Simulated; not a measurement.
## The perfect armchair BP nanoribbon (N = 5, H edges)

Aim: is the armchair BP nanoribbon (N = 5, H edges) a metal or a semiconductor?

Method: DFT PBE, plane waves, PAW; relaxation of a wire's period, in the first sound run; inputs show where later runs differ.

## Step 1: Set-up

The cell holds 14 atoms: 5 B, 5 P and 4 H. Cell: a = 15.833 Å, b = 7.000 Å, c = 5.580 Å, α = 90.0°, β = 90.0°, γ = 90.0°. Vacuum lies along a and b. The structure's axis is c.

## Step 2: The relaxed wire

Band widths follow the bond lengths, so the wire is relaxed first. The atoms and the third cell vector are free; the box across stays fixed as vacuum. A Fermi-Dirac smearing is set since the result may be a metal. The pressure printed is a third of the stress's trace over the whole box, vacuum included; only the stress along the axis is relaxed.

The input, input.yaml:

```yaml
crystal:
  lattice:
    - [15.833, 0.0, 0.0]
    - [0.0, 7.0, 0.0]
    - [0.0, 0.0, 5.58]
  atoms:
    - { symbol: B, position: [0.296539826, 0.5, 0.0] }
    - { symbol: B, position: [0.500014499, 0.5, 0.0] }
    - { symbol: B, position: [0.703489172, 0.5, 0.0] }
    - { symbol: P, position: [0.296539826, 0.5, 0.333333333] }
    - { symbol: P, position: [0.500014499, 0.5, 0.333333333] }
    - { symbol: P, position: [0.703489172, 0.5, 0.333333333] }
    - { symbol: H, position: [0.221057285, 0.5, 0.456989247] }
    - { symbol: H, position: [0.778971712, 0.5, 0.456989247] }
    - { symbol: B, position: [0.398277162, 0.5, 0.5] }
    - { symbol: B, position: [0.601751835, 0.5, 0.5] }
    - { symbol: P, position: [0.398277162, 0.5, 0.833333333] }
    - { symbol: P, position: [0.601751835, 0.5, 0.833333333] }
    - { symbol: H, position: [0.233637709, 0.5, 0.896953405] }
    - { symbol: H, position: [0.766391289, 0.5, 0.896953405] }
kpoints:
  mp_grid: { grid: [1, 1, 15] }
scf:
  occupations: { method: fermi_dirac, width: 0.05 }
hamiltonian:
  xc: pbe
relax:
  cell: { fix: [a, b, alpha, beta, gamma] }
  max_steps: 45
  f_tol: 0.03
```

Launch:

```console
$ dft run input.yaml --threads 4 --pin off --max-ram 16384MiB --backend cpu --events-out ev --progress --plain --runs-dir out
```

Numbers of over 12 decimals in the logs are rounded to 6 here.

What it wrote:

```text
Engine: dft, aarch64-unknown-linux-gnu
Pseudopotentials: kind: paw
Pseudopotential: B, paw, valence charge 3, recommended cutoff 420 eV (normal), B.paw
Pseudopotential: P, paw, valence charge 5, recommended cutoff 420 eV (normal), P.paw
Pseudopotential: H, paw, valence charge 1, recommended cutoff 420 eV (normal), H.paw
Functional definition: PBE
  parameter kappa = 0.804
  parameter beta = 0.066725
  exchange = pbe_x(kappa = kappa, mu = beta*pi^2/3)
  correlation = pbe_c(beta = beta)
Crystal: 14 atoms, lattice volume = 618.437 Å³
Basis set: ecut = 420 eV, 12077 PW (Γ), exchange–correlation on 216×96×80 points (8 copies of the dense FFT grid, shifted against one another)
Bands: 36, of which v1, the nominal top of the filled ones, is band 22 counted from 1 (21 counted from 0)
Symmetry: 4 space group operations
Space group: Pmm2 (ITA 25), of the structure as read, at distance tolerance 8.5e-5 Å
k-points: 8 of 15 (time reversal used)
Non-local potential: B, projectors of the file, l = 0: 2, l = 1: 2, l = 2: 1
Non-local potential: P, projectors of the file, l = 0: 2, l = 1: 2, l = 2: 2
Non-local potential: H, projectors of the file, l = 0: 2, l = 1: 1
PAW form: soft (Blöchl's): semilocal exchange-correlation on the pseudo side does not see the compensation charge
PAW one-centre angular grid: B, 110 points (default); XC on 64 Gauss nodes
PAW one-centre angular grid: P, 110 points (default); XC on 64 Gauss nodes
PAW one-centre angular grid: H, 110 points (default); XC on 64 Gauss nodes
Initial density: superposition of atomic densities (neutral atoms: chi_scale 0, normalization atom), corrected by the library's trained network
Initial wavefunctions: pseudopotential atomic-orbital guess
Functional: x = pbe(κ = 0.804, μ = 0.219515), c = pbe(β = 0.066725)
SCF iter   1: F=—  HF=-4620.845841 eV  |F-HF|=—  |Δ(HF+E_count)|=         —  Δρ=1.57e-3  dr2=4.18e-2  ethr=1.77e-3  ⟨swp⟩=8.1  Hψ=1820  notcnv=0  defer=14
preconditioner: auto → Resta (q_TF=auto, 1.756 Å⁻¹)  ε∞=2.0  [insulator: Δε(μ)=1.144 eV  Ē_g=9.828 eV  σ=0.050 eV  W_gap=1.00  n_scr=56 (ndim 8)  ℏωp=9.9 eV  f_vac=0.585  D(μ)=0.00/eV (n_scr^D=0)  ε∞_Penn≈2.0  vacuum switching on, ρ_ref=7.0e-3 e/Å³]
SCF iter   2: F=—  HF=-4620.854308 eV  |F-HF|=—  |Δ(HF+E_count)|=   8.47e-3  Δρ=8.03e-4  dr2=8.75e-3  ethr=9.51e-5  ⟨swp⟩=3.6  Hψ=562  notcnv=0  defer=40
SCF iter   3: F=—  HF=-4620.856862 eV  |F-HF|=—  |Δ(HF+E_count)|=   2.55e-3  Δρ=3.93e-4  dr2=2.42e-3  ethr=1.99e-5  ⟨swp⟩=2.1  Hψ=398  notcnv=0  defer=40
SCF iter   4: F=—  HF=-4620.858626 eV  |F-HF|=—  |Δ(HF+E_count)|=   1.76e-3  Δρ=1.24e-4  dr2=2.31e-4  ethr=5.51e-6  ⟨swp⟩=4.1  Hψ=497  notcnv=0  defer=40
SCF iter   5: F=—  HF=-4620.858621 eV  |F-HF|=—  |Δ(HF+E_count)|=   4.75e-6  Δρ=5.20e-5  dr2=2.26e-5  ethr=5.24e-7  ⟨swp⟩=2.2  Hψ=425  notcnv=0  defer=40
SCF iter   6: F=—  HF=-4620.858632 eV  |F-HF|=—  |Δ(HF+E_count)|=   1.07e-5  Δρ=1.66e-5  dr2=3.11e-6  ethr=5.14e-8  ⟨swp⟩=2.0  Hψ=422  notcnv=0  defer=40
SCF iter   7: F=—  HF=-4620.858634 eV  |F-HF|=—  |Δ(HF+E_count)|=   2.24e-6  Δρ=5.83e-6  dr2=1.77e-7  ethr=7.07e-9  ⟨swp⟩=2.5  Hψ=428  notcnv=0  defer=40
SCF iter   8: F=-4620.858636 eV  HF=-4620.858636 eV  |F-HF|=2.51e-8  |Δ(HF+E_count)|=   1.23e-6  Δρ=1.64e-6  dr2=2.14e-8  ethr=2.27e-10  ⟨swp⟩=5.2  Hψ=952  notcnv=0
SCF 1 converged in 8 iterations: F = -4620.858636 eV  dr2 = 2.14e-8
  greatest PAW one-centre occupation: 0.775 electrons in one spin orbital (limit 2), on the P atom at site 11 (counted from 0), in its partial waves of l = 0
relax step   1: F+E_penalty+E_count = -4620.85863555 eV  Δ(F+E_penalty+E_count) = +0.000e0 eV  max|allowed force component| = 1.358e0 eV/Å  Δτ_max = 0.0000 Å  P = +0.045 GPa  Ω = 618.437 Å³  fix = [a, b, alpha, beta, gamma]  reactions: a +0.155, b +0.283 GPa  (8 SCF iters, dr2 threshold 1.00e-7 eV, accepted)
Crystal: 14 atoms, lattice volume = 621.049 Å³
Basis set: ecut = 420 eV, 12129 PW (Γ), exchange–correlation on 216×96×80 points (8 copies of the dense FFT grid, shifted against one another)
Initial density: handed on by an earlier stage of this run
Initial wavefunctions: those handed on with the density
iter 1 solved again at ethr=1.18e-4 eV; its pass at ethr=3.10e-3 eV (dr2=5.18e-2 eV) is discarded
SCF iter   1: F=—  HF=-4621.030709 eV  |F-HF|=—  |Δ(HF+E_count)|=         —  Δρ=3.91e-3  dr2=5.16e-2  ethr=1.18e-4  ⟨swp⟩=4.8  Hψ=1686  notcnv=0
preconditioner: auto → Resta (q_TF=auto, 1.755 Å⁻¹)  ε∞=2.0  [insulator: Δε(μ)=1.072 eV  Ē_g=9.851 eV  σ=0.050 eV  W_gap=1.00  n_scr=56 (ndim 8)  ℏωp=9.9 eV  f_vac=0.584  D(μ)=0.00/eV (n_scr^D=0)  ε∞_Penn≈2.0  vacuum switching on, ρ_ref=7.0e-3 e/Å³]
SCF iter   2: F=—  HF=-4621.022219 eV  |F-HF|=—  |Δ(HF+E_count)|=   8.49e-3  Δρ=1.84e-3  dr2=1.09e-2  ethr=1.17e-4  ⟨swp⟩=1.9  Hψ=357  notcnv=0
SCF iter   3: F=—  HF=-4621.021400 eV  |F-HF|=—  |Δ(HF+E_count)|=   8.18e-4  Δρ=3.99e-4  dr2=2.30e-3  ethr=2.47e-5  ⟨swp⟩=3.0  Hψ=520  notcnv=0
SCF iter   4: F=—  HF=-4621.020891 eV  |F-HF|=—  |Δ(HF+E_count)|=   5.09e-4  Δρ=9.88e-5  dr2=4.61e-5  ethr=5.23e-6  ⟨swp⟩=2.1  Hψ=403  notcnv=0
SCF iter   5: F=—  HF=-4621.020899 eV  |F-HF|=—  |Δ(HF+E_count)|=   7.90e-6  Δρ=2.69e-5  dr2=1.25e-5  ethr=1.05e-7  ⟨swp⟩=2.2  Hψ=472  notcnv=0
SCF iter   6: F=—  HF=-4621.020898 eV  |F-HF|=—  |Δ(HF+E_count)|=   1.33e-6  Δρ=1.02e-5  dr2=1.71e-6  ethr=2.83e-8  ⟨swp⟩=2.2  Hψ=424  notcnv=0
SCF iter   7: F=-4621.020897 eV  HF=-4621.020897 eV  |F-HF|=1.79e-8  |Δ(HF+E_count)|=   1.75e-7  Δρ=3.74e-6  dr2=1.24e-7  ethr=3.18e-9  ⟨swp⟩=5.0  Hψ=914  notcnv=0
SCF 2 converged in 7 iterations: F = -4621.020897 eV  dr2 = 1.24e-7
  greatest PAW one-centre occupation: 0.775 electrons in one spin orbital (limit 2), on the P atom at site 4 (counted from 0), in its partial waves of l = 0
relax step   2: F+E_penalty+E_count = -4621.02089743 eV  Δ(F+E_penalty+E_count) = -1.623e-1 eV  max|allowed force component| = 5.181e-1 eV/Å  Δτ_max = 0.0719 Å  P = +0.011 GPa  Ω = 621.049 Å³  energy of the carried Pulay correction = -5.953e-4 eV  fix = [a, b, alpha, beta, gamma]  reactions: a +0.112, b +0.277 GPa  (7 SCF iters, dr2 threshold 1.40e-6 eV, accepted)
Crystal: 14 atoms, lattice volume = 620.322 Å³
Basis set: ecut = 420 eV, 12105 PW (Γ), exchange–correlation on 216×96×80 points (8 copies of the dense FFT grid, shifted against one another)
iter 1 solved again at ethr=1.95e-5 eV; its pass at ethr=3.10e-3 eV (dr2=8.60e-3 eV) is discarded
SCF iter   1: F=—  HF=-4621.044788 eV  |F-HF|=—  |Δ(HF+E_count)|=         —  Δρ=1.41e-3  dr2=1.02e-2  ethr=1.95e-5  ⟨swp⟩=4.5  Hψ=1448  notcnv=0
preconditioner: auto → Resta (q_TF=auto, 1.755 Å⁻¹)  ε∞=2.0  [insulator: Δε(μ)=1.048 eV  Ē_g=9.867 eV  σ=0.050 eV  W_gap=1.00  n_scr=56 (ndim 8)  ℏωp=9.9 eV  f_vac=0.583  D(μ)=0.00/eV (n_scr^D=0)  ε∞_Penn≈2.0  vacuum switching on, ρ_ref=7.1e-3 e/Å³]
SCF iter   2: F=—  HF=-4621.042284 eV  |F-HF|=—  |Δ(HF+E_count)|=   2.50e-3  Δρ=5.62e-4  dr2=1.08e-3  ethr=1.95e-5  ⟨swp⟩=2.9  Hψ=483  notcnv=0
SCF iter   3: F=—  HF=-4621.042136 eV  |F-HF|=—  |Δ(HF+E_count)|=   1.48e-4  Δρ=1.85e-4  dr2=1.63e-4  ethr=2.46e-6  ⟨swp⟩=2.0  Hψ=359  notcnv=0
SCF iter   4: F=—  HF=-4621.042127 eV  |F-HF|=—  |Δ(HF+E_count)|=   8.40e-6  Δρ=5.08e-5  dr2=3.36e-5  ethr=3.71e-7  ⟨swp⟩=2.2  Hψ=423  notcnv=0
SCF iter   5: F=—  HF=-4621.042123 eV  |F-HF|=—  |Δ(HF+E_count)|=   3.97e-6  Δρ=1.70e-5  dr2=2.40e-6  ethr=7.64e-8  ⟨swp⟩=2.1  Hψ=365  notcnv=0
SCF iter   6: F=-4621.042124 eV  HF=-4621.042123 eV  |F-HF|=4.12e-8  |Δ(HF+E_count)|=   5.82e-8  Δρ=5.47e-6  dr2=1.94e-7  ethr=3.18e-9  ⟨swp⟩=5.1  Hψ=925  notcnv=0
SCF 3 converged in 6 iterations: F = -4621.042124 eV  dr2 = 1.94e-7
relax step   3: F+E_penalty+E_count = -4621.04212351 eV  Δ(F+E_penalty+E_count) = -2.123e-2 eV  max|allowed force component| = 4.869e-2 eV/Å  Δτ_max = 0.0219 Å  P = +0.079 GPa  Ω = 620.322 Å³  energy of the carried Pulay correction = -4.299e-4 eV  fix = [a, b, alpha, beta, gamma]  reactions: a -0.009, b +0.275 GPa  (6 SCF iters, dr2 threshold 1.40e-6 eV, accepted)
[...]
relax step   4: F+E_penalty+E_count = -4621.04233656 eV  Δ(F+E_penalty+E_count) = -2.131e-4 eV  max|allowed force component| = 2.894e-3 eV/Å  Δτ_max = 0.0026 Å  P = +0.094 GPa  Ω = 620.267 Å³  energy of the carried Pulay correction = -4.173e-4 eV  fix = [a, b, alpha, beta, gamma]  reactions: a +0.005, b +0.275 GPa  (5 SCF iters, dr2 threshold 1.48e-7 eV, accepted)
Initial wavefunctions: pseudopotential atomic-orbital guess (no wavefunctions were taken with the density)
iter 1 solved again at ethr=8.45e-7 eV; its pass at ethr=3.10e-3 eV (dr2=3.72e-4 eV) is discarded
SCF iter   1: F=—  HF=-4621.042436 eV  |F-HF|=—  |Δ(HF+E_count)|=         —  Δρ=1.84e-5  dr2=1.01e-7  ethr=8.45e-7  ⟨swp⟩=4.8  Hψ=2746  notcnv=0
eigensolver tolerance schedule: the retry pair's looser diagonalisation over-reported the residual by 3686.22 of it (diagonalisation noise at an unbounded share of the residual, at the tolerance the schedule requests for it); recorded, not acted on — ethr = c·dr2/N_el stays at c = 1.0e-1
preconditioner: auto → Resta (q_TF=auto, 1.755 Å⁻¹)  ε∞=2.0  [insulator: Δε(μ)=1.064 eV  Ē_g=9.867 eV  σ=0.050 eV  W_gap=1.00  n_scr=56 (ndim 8)  ℏωp=9.9 eV  f_vac=0.583  D(μ)=0.00/eV (n_scr^D=0)  ε∞_Penn≈2.0  vacuum switching on, ρ_ref=7.1e-3 e/Å³]
SCF iter   2: F=—  HF=-4621.042656 eV  |F-HF|=—  |Δ(HF+E_count)|=   2.20e-4  Δρ=9.28e-6  dr2=2.91e-8  ethr=2.29e-10  ⟨swp⟩=3.6  Hψ=655  notcnv=0
SCF iter   3: F=—  HF=-4621.042742 eV  |F-HF|=—  |Δ(HF+E_count)|=   8.56e-5  Δρ=4.28e-6  dr2=8.35e-9  ethr=6.61e-11  ⟨swp⟩=2.0  Hψ=464  notcnv=0
SCF iter   4: F=—  HF=-4621.042776 eV  |F-HF|=—  |Δ(HF+E_count)|=   3.41e-5  Δρ=1.69e-7  dr2=4.09e-10  ethr=1.90e-11  ⟨swp⟩=3.0  Hψ=509  notcnv=0
SCF iter   5: F=-4621.042776 eV  HF=-4621.042776 eV  |F-HF|=1.13e-8  |Δ(HF+E_count)|=   6.42e-8  Δρ=7.55e-8  dr2=6.03e-11  ethr=1.00e-12  ⟨swp⟩=6.0  Hψ=1056  notcnv=0
SCF 5 converged in 5 iterations: F = -4621.042776 eV  dr2 = 6.03e-11
relax step   5: F+E_penalty+E_count = -4621.04277585 eV  Δ(F+E_penalty+E_count) = -4.393e-4 eV  max|allowed force component| = 2.870e-3 eV/Å  Δτ_max = 0.0000 Å  P = +0.094 GPa  Ω = 620.267 Å³  fix = [a, b, alpha, beta, gamma]  reactions: a +0.004, b +0.273 GPa  stress off target by 5.21e-3 GPa on what of the cell is left free  SCF on the basis re-selected at this cell (its energy is not comparable with the rows above)  (5 SCF iters)
basis re-selected at this cell: Δ(F+E_penalty+E_count) = -4.393e-4 eV, ΔP = -0.000 GPa vs the last step (what re-selecting the basis moved, of the pressure what is left beyond the Pulay correction that the steps carried, after the strain that the cell walked since its last selection, with what the two solves' SCF thresholds leave and, on support functions, any second-order correction that the steps lacked; it is no m [...]
SCF converged after 5 iterations
Free energy (F): -4621.042776 eV
Harris-Foulkes:  -4621.042776 eV  (|F-HF|=1.13e-8)
Internal energy: -4621.042771 eV  (E = F + TS)
E sigma→0 (E₀):  -4621.042773 eV
Entropy (-TS):   -0.000005 eV (-0.000 meV/atom)
Fermi energy:    -1.585591 eV
--- Per-component energies (eV) ---
  E_band       = -351.689274
  E_kinetic    = 644.613642
  E_local      = -4704.478414  (includes V_loc(G=0)·N_el)
  E_nonlocal   = 236.794602
  E_hartree    = 2029.697500
  E_xc         = -499.414180
  E_vxc        = -533.631161  (∫ρ·V_xc dr)
  E_paw        = -3242.704941  (= ΣΔE_a)
  E_vpaw       = -54.378229  (= ΣTr[D̂ρ^β])
  E_aug_tail   = -0.005037  (compensation charges beyond the density's cutoff)
  E_ewald      = 914.454056
  E_smearing   = -0.000005  (= −TS)
  E_closure    = -0.000000  (closes the sum)
  Σ components = -4621.042776   (vs F -4621.042776, Δ=0.00e0)
--- Forces (eV/Å), atoms counted from 1 ---
  atom   1  B      0.00283679     0.00000000    -0.00156911
  atom   2  B      0.00000000     0.00000000     0.00009542
  atom   3  B     -0.00283679     0.00000000    -0.00156911
  atom   4  P     -0.00286979     0.00000000     0.00135715
  atom   5  P      0.00000000     0.00000000    -0.00010677
  atom   6  P      0.00286979     0.00000000     0.00135715
  atom   7  H      0.00086556     0.00000000    -0.00108862
  atom   8  H     -0.00086556     0.00000000    -0.00108862
  atom   9  B     -0.00164149     0.00000000    -0.00101500
  atom  10  B      0.00164149     0.00000000    -0.00101500
  atom  11  P     -0.00008872     0.00000000     0.00170994
  atom  12  P      0.00008872     0.00000000     0.00170994
  atom  13  H     -0.00172006     0.00000000     0.00060868
  atom  14  H      0.00172006     0.00000000     0.00060868
  max |Σ_I F_I| component: 5.26e-6 eV/Å
--- Stress (GPa, compression-positive) ---
        0.004346       0.000000       0.000000
        0.000000       0.272860       0.000000
        0.000000       0.000000       0.005212
  P = ⅓ Tr σ = 0.0941 GPa (0.941 kbar)
--- Relaxed structure (4 steps of the walk, 4 accepted, 1 SCFs on fresh bases) ---
  F+E_penalty+E_count = -4621.04277585 eV   max|allowed force component| = 2.870e-3 eV/Å   (the final SCF, on the basis selected at the relaxed cell)
  cell:  # Å, volume = 620.2671 Å³
    - [15.833, 0.0, 0.0]
    - [0.0, 7.0, 0.0]
    - [0.0, 0.0, 5.596513]
  atoms:
    - { symbol: B, position: [0.296890, 0.5, 0.000946273] }
    - { symbol: B, position: [0.500014, 0.5, 0.00198996] }
    - { symbol: B, position: [0.703139, 0.5, 0.000946273] }
    - { symbol: P, position: [0.301283, 0.5, 0.325225] }
    - { symbol: P, position: [0.500014, 0.5, 0.334961] }
    - { symbol: P, position: [0.698746, 0.5, 0.325225] }
    - { symbol: H, position: [0.224366, 0.5, 0.452129] }
    - { symbol: H, position: [0.775663, 0.5, 0.452129] }
    - { symbol: B, position: [0.398906, 0.5, 0.504086] }
    - { symbol: B, position: [0.601123, 0.5, 0.504086] }
    - { symbol: P, position: [0.398232, 0.5, 0.837040] }
    - { symbol: P, position: [0.601797, 0.5, 0.837040] }
    - { symbol: H, position: [0.230475, 0.5, 0.899375] }
    - { symbol: H, position: [0.769554, 0.5, 0.899375] }
```

Run time: 19 s. Hardware: 4 threads of Arm Neoverse V1, shared host; peak memory 0.89 GiB; 73 s of CPU time.

Step by step:

```
step  energy less that of the first step (eV)  largest force component (eV/Å)  pressure (GPa)  volume (Å³)
   1                                   0.0000                          1.3581            0.05       618.44
   2                                  -0.1623                          0.5181            0.01       621.05
   3                                  -0.1835                          0.0487            0.08       620.32
   4                                  -0.1837                          0.0029            0.09       620.27
  5*                                  -0.1841                          0.0029            0.09       620.27
```

Relaxation steps marked * repeat the geometry before them on a plane-wave basis chosen anew for their cell, so energy and pressure can jump there.

Forces are held to the 4 operations that the run works with; a distortion that breaks them can't arise in this run.

```
cell as run  before  after  change
      c (Å)   5.580  5.597  +0.3 %
```

The atoms that moved most (Å, along periodic axes as changes of fractional coordinates times the final cell, across vacuum about the mean position):

```
atom      dx     dy      dz  length
  P6  -0.075  0.000  -0.045   0.088
  P4   0.075  0.000  -0.045   0.088
  H7   0.052  0.000  -0.027   0.059
  H8  -0.052  0.000  -0.027   0.059
 H13  -0.050  0.000   0.014   0.052
 H14   0.050  0.000   0.014   0.052
  B9   0.010  0.000   0.023   0.025
 B10  -0.010  0.000   0.023   0.025
```

Numbers from this step:

```
cell length along the wire : 5.597 Å
```

The cell's length comes to 5.597 Å with spin left out.

## Step 3: Bands of the perfect wire

This step: DFT PBE, plane waves, PAW; bands of a perfect wire.

At the relaxed period the bands are computed along the axis; those that cross an energy going forward count the channels that a perfect wire would open there.

The input, input.yaml:

```yaml
crystal:
  lattice:
    - [15.833, 0.0, 0.0]
    - [0.0, 7.0, 0.0]
    - [0.0, 0.0, 5.5965128934]
  atoms:
    - { symbol: B, position: [0.296889766, 0.5, 0.000946273] }
    - { symbol: B, position: [0.500014499, 0.5, 0.001989959] }
    - { symbol: B, position: [0.703139231, 0.5, 0.000946273] }
    - { symbol: P, position: [0.3012834, 0.5, 0.325225266] }
    - { symbol: P, position: [0.500014499, 0.5, 0.334960637] }
    - { symbol: P, position: [0.698745597, 0.5, 0.325225266] }
    - { symbol: H, position: [0.224366003, 0.5, 0.452128669] }
    - { symbol: H, position: [0.775662994, 0.5, 0.452128669] }
    - { symbol: B, position: [0.398906458, 0.5, 0.504086117] }
    - { symbol: B, position: [0.60112254, 0.5, 0.504086117] }
    - { symbol: P, position: [0.39823225, 0.5, 0.837039832] }
    - { symbol: P, position: [0.601796747, 0.5, 0.837039832] }
    - { symbol: H, position: [0.230475314, 0.5, 0.899374529] }
    - { symbol: H, position: [0.769553683, 0.5, 0.899374529] }
kpoints:
  mp_grid: { grid: [1, 1, 15] }
  band_path: { path: ["Γ", Z], npoints: 90 }
scf:
  occupations: { method: fermi_dirac, width: 0.05 }
hamiltonian:
  xc: pbe
output:
  dos: { e_range: [-5, 4] }
  write_potential: true
  write_density: true
  volumetric_format: npy
```

What it wrote:

```text
[...]
Crystal: 14 atoms, lattice volume = 620.267 Å³
Basis set: ecut = 420 eV, 12105 PW (Γ)
Bands: 36, of which v1, the nominal top of the filled ones, is band 22 counted from 1 (21 counted from 0)
Symmetry: 4 space group operations
[...]
k-points: 8 of 15 (time reversal used)
[...]
SCF iter   1: F=—  HF=-4621.030107 eV  |F-HF|=—  |Δ(HF+E_count)|=         —  Δρ=1.54e-3  dr2=4.10e-2  ethr=1.77e-3  ⟨swp⟩=8.4  Hψ=1856  notcnv=0  defer=15
[...]
SCF iter   8: F=-4621.042784 eV  HF=-4621.042784 eV  |F-HF|=4.98e-8  |Δ(HF+E_count)|=   1.10e-6  Δρ=1.42e-6  dr2=9.60e-9  ethr=2.27e-10  ⟨swp⟩=16.0  Hψ=1559  notcnv=0
SCF 1 converged in 8 iterations: F = -4621.042784 eV  dr2 = 9.60e-9
[...]
NSCF: frozen V_eff on 91 k-points
WARN: The output density's exchange-correlation potential varies sharply where the density is thin. Do not read a vacuum level from v_tot or v_xc, or from such a field of the output density. On a cell that repeats whose density bears no net charge and no dipole along the vacuum's axis use v_es (v_loc + v_h of the components); under efield.dipole_correction with no amplitude use v_es + v_field, which holds any externa [...]
SCF converged after 8 iterations
Free energy (F): -4621.042784 eV
[...]
Internal energy: -4621.042779 eV  (E = F + TS)
E sigma→0 (E₀):  -4621.042782 eV
Entropy (-TS):   -0.000005 eV (-0.000 meV/atom)
Fermi energy:    -1.585572 eV
[...]
--- Band table (eV; the first three rows and the last of 8) ---
  k-point 0: bands = [... 18 lower, -4.2887, -3.3615, -2.7457, -2.1168, -1.0530, -0.6902, 0.4560, 1.1761, ... 10 higher]
  k-point 1: bands = [... 18 lower, -4.3268, -3.3560, -2.8467, -2.2120, -0.9629, -0.5674, 0.4225, 1.1809, ... 10 higher]
  k-point 2: bands = [... 18 lower, -4.4455, -3.3444, -3.0906, -2.4347, -0.7537, -0.2567, 0.3330, 1.1946, ... 10 higher]
  k-point 7: bands = [... 18 lower, -4.6667, -4.0992, -3.7477, -3.1788, -0.2489, 0.5198, 1.1590, 1.1774, ... 10 higher]
```

Elapsed: 35 s, on 4 threads; peak memory 1.5 GiB; 2.3 min of CPU time.

This step gave:

```
band gap : 1.064 eV
```

Electronic bands along the path, in eV, zero at the Fermi level:

```
  point  band 19  band 20  band 21  band 22  band 23  band 24  band 25  band 26
      Γ    -2.70    -1.78    -1.16    -0.53     0.53     0.90     2.04     2.76
halfway    -3.02    -2.10    -1.68    -1.33     1.29     1.65     2.13     2.83
      Z    -3.16    -2.47    -2.21    -1.59     1.33     2.14     2.70     2.75
```

The gap is 1.06 eV, with spin left out.

The path shows a direct gap of 1.06 eV (valence top at Γ, conduction bottom at Γ).

[end of part 1 of 3]

[Logs are printed without paths, hosts, clocks, repeated set-up lines and the standing remarks that a program may print on its own settings, such as how far it seeks lower states.]

[Hosts, paths, dates, database ids (printed as entryN), source tags and the programs' standing remarks are cut or masked in the printed files.]
